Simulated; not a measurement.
An input:

```yaml
crystal:
  lattice:
    - [3.1183974891, 0.0, 0.0]
    - [-1.5591987445, 2.7006114446, 0.0]
    - [0.0, 0.0, 4.9475473504]
  atoms:
    - { symbol: Hf, position: [0.3333333333, 0.6666666667, 0.25] }
    - { symbol: Hf, position: [0.6666666667, 0.3333333333, 0.75] }
hamiltonian:
  xc: lda
  pseudopotentials:
    kind: paw
    paw:
      Hf: "pseudopotentials/Hf.paw"
basis:
  ecutwfc: 420
  fft_grid_basis: typed
kpoints:
  mp_grid: { grid: [12, 12, 7], shift: [0, 0, 0] }
magnetization:
  spin_polarized: false
scf:
  occupations: { method: fermi_dirac, width: 1.0 }
  lower_state_search: "off"
output:
  stress: true
```

Terminal output

```
Warning: the record states the generating functional pbe (its physics header spells it `PBE`), which answers neither for hamiltonian.xc's functional nor for the lda family's — results may be inconsistent (PPs are generated against a specific XC)
band count auto-derived: 42 (N_el = 52.0; filled up to band 26; 32 by the electrons, moments and atoms)
Engine: dft, aarch64-unknown-linux-gnu
Pseudopotentials: kind: paw
Pseudopotential: Hf, paw, valence charge 26, recommended cutoff 420 eV (normal) 
Functional definition: SPW92
  exchange = slater_x
  correlation = pw_c
Crystal: 2 atoms, lattice volume = 41.666 Å³
Basis set: ecut = 420 eV, 809 PW (Γ)
Bands: 42, of which v1, the nominal top of the filled ones, is band 26 counted from 1 (25 counted from 0)
Symmetry: 24 space group operations
Space group: P63/mmc (ITA 194), of the structure as read, at distance tolerance 3.5e-5 Å
k-points: 76 of 1008
Non-local potential: Hf, projectors of the file, l = 0: 3, l = 1: 2, l = 2: 2, l = 3: 3
PAW form: soft (Blöchl's): semilocal exchange-correlation on the pseudo side does not see the compensation charge
PAW frozen core: Hf, regenerated for the run's functional, and the local potential with it (the file was generated under x = pbe(κ = 0.804, μ = 0.2195149727645171), c = pbe(β = 0.06672455060314922))
PAW one-centre angular grid: Hf, 590 points (default); XC on 64 Gauss nodes
Initial density: superposition of atomic densities (neutral atoms: chi_scale 0, normalization atom), corrected by the library's trained network
Initial wavefunctions: pseudopotential atomic-orbital guess
Functional: x = slater, c = lda
SCF iter   1: F=—  HF=-30957.249371 eV  |F-HF|=—  |Δ(HF+E_count)|=         —  Δρ=1.26e-2  dr2=6.52e-2  ethr=1.77e-3  ⟨swp⟩=5.7  Hψ=11394  notcnv=0
SCF iter   2: F=—  HF=-30957.235627 eV  |F-HF|=—  |Δ(HF+E_count)|=   1.37e-2  Δρ=8.35e-3  dr2=2.80e-2  ethr=1.25e-4  ⟨swp⟩=1.0  Hψ=3800  notcnv=0
SCF iter   3: F=—  HF=-30957.231236 eV  |F-HF|=—  |Δ(HF+E_count)|=   4.39e-3  Δρ=2.98e-3  dr2=4.17e-3  ethr=5.38e-5  ⟨swp⟩=2.0  Hψ=4259  notcnv=0
SCF iter   4: F=—  HF=-30957.226489 eV  |F-HF|=—  |Δ(HF+E_count)|=   4.75e-3  Δρ=5.96e-4  dr2=6.27e-5  ethr=8.01e-6  ⟨swp⟩=2.0  Hψ=5362  notcnv=0
SCF iter   5: F=—  HF=-30957.226499 eV  |F-HF|=—  |Δ(HF+E_count)|=   1.04e-5  Δρ=1.38e-4  dr2=5.38e-6  ethr=1.21e-7  ⟨swp⟩=2.0  Hψ=5306  notcnv=0
SCF iter   6: F=—  HF=-30957.226492 eV  |F-HF|=—  |Δ(HF+E_count)|=   6.78e-6  Δρ=3.44e-5  dr2=5.17e-7  ethr=1.03e-8  ⟨swp⟩=2.1  Hψ=4883  notcnv=0
SCF iter   7: F=—  HF=-30957.226492 eV  |F-HF|=—  |Δ(HF+E_count)|=   2.37e-8  Δρ=1.07e-5  dr2=4.74e-8  ethr=1.92e-10  ⟨swp⟩=5.0  Hψ=10571  notcnv=0
SCF iter   8: F=-30957.226492 eV  HF=-30957.226492 eV  |F-HF|=6.84e-10  |Δ(HF+E_count)|=   3.45e-8  Δρ=1.99e-6  dr2=1.85e-9  ethr=9.11e-11  ⟨swp⟩=4.6  Hψ=10173  notcnv=0
SCF 1 converged in 8 iterations: F = -30957.226492 eV  dr2 = 1.85e-9
SCF converged after 8 iterations
Free energy (F): -30957.226492 eV
Harris-Foulkes:  -30957.226492 eV  (|F-HF|=6.84e-10)
Internal energy: -30950.558676 eV  (E = F + TS)
E sigma→0 (E₀):  -30953.892584 eV
Entropy (-TS):   -6.667817 eV (-3333.908 meV/atom)
Fermi energy:    20.968233 eV
--- Per-component energies (eV) ---
  E_band       = 156.285949
  E_kinetic    = 861.258472
  E_local      = -9801.448292  (includes V_loc(G=0)·N_el)
  E_nonlocal   = -2465.267414
  E_hartree    = 4636.734455
  E_xc         = -597.442849
  E_vxc        = -536.116453  (∫ρ·V_xc dr)
  E_paw        = -13373.287689  (= ΣΔE_a)
  E_vpaw       = 2824.387944  (= ΣTr[D̂ρ^β])
  E_aug_tail   = -0.000003  (compensation charges beyond the density's cutoff)
  E_ewald      = -10216.019841
  E_core_change = 4.914485  (= ΣΔE_core)
  E_smearing   = -6.667817  (= −TS)
  E_closure    = -0.000000  (closes the sum)
  Σ components = -30957.226492   (vs F -30957.226492, Δ=0.00e0)
--- Stress (GPa, compression-positive) ---
        9.208892       0.000000       0.000000
       -0.000000       9.208892      -0.000000
        0.000000      -0.000000      13.869027
  P = ⅓ Tr σ = 10.7623 GPa (107.623 kbar)
```

Launched by

```sh
dft run input.yaml --threads 2 --pin off --max-ram 5120MiB --backend cpu --events-out ev --progress --plain --runs-dir out
```

On 2 threads of Arm Neoverse V2 (shared host) this took about 2.7 s of wall time and 5.1 s of CPU time, with 0.38 GiB at the peak.
